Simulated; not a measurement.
Antiperovskite Sr3GeO, relaxed with r2SCAN. The symmetry is Pm-3m (No. 221, cubic); conventional cell a = 5.045 Å, 25.68 Å³ an atom. Ge has 12 Sr at 3.57 Å; O has 6 Sr at 2.52 Å; Sr has 2 O at 2.52 Å and 4 Ge at 3.57 Å.

The questions ask for values computed with an electronic-structure code on this geometry. Non-magnetic throughout. Whether this structure exists isn't addressed.

Given (6×6×6 mesh): With PBE the bands overlap by 0.08 eV (counted from 1, band 25 peaks at Γ and band 26 bottoms out at Γ–X (0.20 of the way from Γ)): no gap.

Q: Estimate the gap with LDA on 6×6×6.

A: With LDA the bands overlap by 0.15 eV (counted from 1, band 25 peaks at Γ and band 26 bottoms out at Γ–X (0.20 of the way from Γ)): no gap.

Q: Estimate the gap with PBE+SOC on 6×6×6.

A: PBE+SOC gives an indirect gap of 0.03 eV, from Γ to Γ–X (0.20 of the way from Γ); the least direct gap is 0.08 eV at Γ–X (0.20 of the way from Γ). (This is within a few times the smearing of 0.02 eV, so the filling near the edges can be smeared.)

Q: What does r2SCAN give for the gap (6×6×6 mesh)?

A: r2SCAN gives a direct gap of 0.11 eV at Γ.

Q: Estimate the gap with HSE06 on 4×4×4.

A: The HSE06 gap is direct at Γ: 0.27 eV.

Only the levels marked +SOC include spin-orbit coupling.

Where bands overlap the cell is a metal at that level, and these k meshes limit energies, forces and stress. Overlaps of a few tenths of an eV in semilocal functionals can be an artefact that a hybrid or GW lifts.

Where an edge lies off the special points, it is a point of the mesh or the k point where a search put PBE's edge or least direct gap, reused for the other functionals, whose own edges may lie a little apart; PBE's own value is read along its path and can be a few hundredths of an eV high.

The meshes of the hybrids are coarse, so their gaps aren't converged to the digits shown.

Timing: 7 timed runs behind this (inputs of 5 atoms) took 2 to 24 s of wall time each (median 5.8 s), on 2 threads of AMD EPYC 7R13 (Zen 3), plus one NVIDIA H100 GPU for 2 of the runs. For example: LDA single point, 2 s on 2 threads; PBE band structure, 4 s on 2 threads; r2SCAN single point, 5.8 s on 2 threads; r2SCAN relaxation, 9.3 s on 2 threads; PBE relaxation, 10 s on 2 threads; HSE06 single point, 24 s on one NVIDIA H100 GPU, with 2 threads. Each time covers all that its run computed. The hosts were shared with other jobs. The program was a development build.
